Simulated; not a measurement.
Computed with an electronic-structure code, DFT PBE, scalar-relativistic, plane waves, PAW. All cells share a 420 eV cutoff and Γ-centred k meshes spaced at most about 0.3 Å⁻¹ (about 0.25 or finer for metals, 2π included). No spin polarisation.

All energies are static (0 K, no zero-point motion).

Compare these two cells of Pd2Pt, each relaxed at this level.

A.

```xyz
3
Lattice="0.0000 3.0341 3.0341 3.0341 0.0000 3.0341 3.0341 3.0341 0.0000" Properties=species:S:1:pos:R:3 pbc="T T T"
Pd    1.5171    1.5171    1.5171
Pd    4.5512    4.5512    4.5512
Pt    0.0000    0.0000    0.0000
```

B.

```xyz
6
Lattice="0.0000 3.6389 3.6389 3.6389 0.0000 3.6389 3.6389 3.6389 0.0000" Properties=species:S:1:pos:R:3 pbc="T T T"
Pd    0.9097    0.9097    0.9097
Pd    0.9097    2.7292    2.7292
Pd    2.7292    2.7292    0.9097
Pd    2.7292    0.9097    2.7292
Pt    3.6389    3.6389    3.6389
Pt    5.4583    5.4583    5.4583
```

Question: Which would you expect to be lower, and how large is the difference?

Answer: B is lower, by 99 meV/atom. A has the fluorite type, space group Fm-3m (No. 225), 18.6 Å³/atom and no gap on its mesh; B has the cubic Laves (C15) type, space group Fd-3m (No. 227), 16.1 Å³/atom and no gap. Counting all near atoms (those within 1.25 times the shortest distance at each site; a plus sign parts nearer from farther groups), A has Pd 4+6, Pt 8 and B has Pd 6+6, Pt 16. The denser one is the lower, and pressure would at first widen the difference. Even the lower one lies +0.31 eV/atom against the reference forms of the elements (uncorrected), so neither is stable at this level. Both come from invented guesses. The lowest form computed isn't among them: it has space group P6/mmm (No. 191), 15.7 Å³/atom and lies 193 meV/atom below the best shown.

These runs have no spin–orbit coupling, which can matter for Pt. Cells relaxed within their symmetry can be saddle points. Some types were kept out of the candidates beforehand, so the set may lack a known form.
